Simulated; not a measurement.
# Calculated ³³S NMR of the central transition for GeS2

Cell: a structure deposited in the COD whose atoms were relaxed with PBE, the cell held.

```cif
data_GeS2
_symmetry_space_group_name_H-M 'Fdd2'
_symmetry_Int_Tables_number 43
_cell_length_a 11.6600
_cell_length_b 22.3400
_cell_length_c 6.8600
_cell_angle_alpha 90.000
_cell_angle_beta 90.000
_cell_angle_gamma 90.000
loop_
_atom_site_label
_atom_site_type_symbol
_atom_site_symmetry_multiplicity
_atom_site_Wyckoff_symbol
_atom_site_fract_x
_atom_site_fract_y
_atom_site_fract_z
Ge1 Ge 8 a 0.0000 0.0000 0.9940
Ge3 Ge 16 b 0.6230 0.8611 0.5126
S7 S 16 b 0.5470 0.4246 0.7935
S11 S 16 b 0.6629 0.5186 0.1576
S15 S 16 b 0.5586 0.3718 0.3173
```

One atom of each set is listed; the run and its k-mesh use a cell of 18 atoms with edges of 11.68, 6.76, 12.60 Å.

Computed with an electronic-structure code: DFT, LDA, plane waves and PAW, scalar-relativistic, 420 eV cutoff, Γ-centred 6×6×6 k-points, Fermi–Dirac smearing 0.02 eV.

³³S has I = 3/2 and Q = -69.40 mb (Pyykkö 2018); at 28.2 T its Larmor frequency is ν₀ = 92.3 MHz. Only the quadrupole interaction is simulated: positions count from each site's isotropic chemical shift, and shift anisotropy, dipolar and J coupling are left out.

**Question.** What does the ³³S spectrum (static powder) show for each site?

**Answer.** 

```csv
site,first shell,C_Q (MHz),η,P_Q (MHz),δ_QIS (ppm),breadth (kHz)
S7,"2 Ge at 2.24–2.25 Å, angle 99°",31.6,0.40,32.5,-3093,1921
S11,"2 Ge at 2.23–2.25 Å, angle 100°",33.9,0.42,34.8,-3565,2225
S15,"2 Ge at 2.23 Å, angle 101°",32.2,0.36,33.0,-3189,1946
```

δ_QIS = −(ν_Q²/30ν₀²)[I(I+1) − 3/4](1 + η²/3) × 10⁶ ppm with ν_Q = 3|C_Q|/[2I(2I−1)]; it falls as 1/B₀² in ppm, and the breadth as 1/B₀ in kHz.

At S7, S11 and S15 V_zz stands upright on the plane of its two bonds (within 4°) in each case.

With ν_Q/ν₀ up to 0.18, terms beyond second order are no longer negligible.

The largest force is 0.3 eV/Å, so the atoms aren't at the calculated equilibrium and relaxing them would move these values. The database positions were far from equilibrium, so the relaxed structure may not be the compound's real one.

Cost: the run behind this (18 atoms in its input) needed 51 s of wall time on 4 threads of Intel Xeon Platinum 8488C (Sapphire Rapids). The command was `dft run input.yaml --threads 4 --pin off --max-ram 8192MiB --backend cpu --events-out ev --progress --plain --runs-dir out`. The host was shared, and the program was a development build.
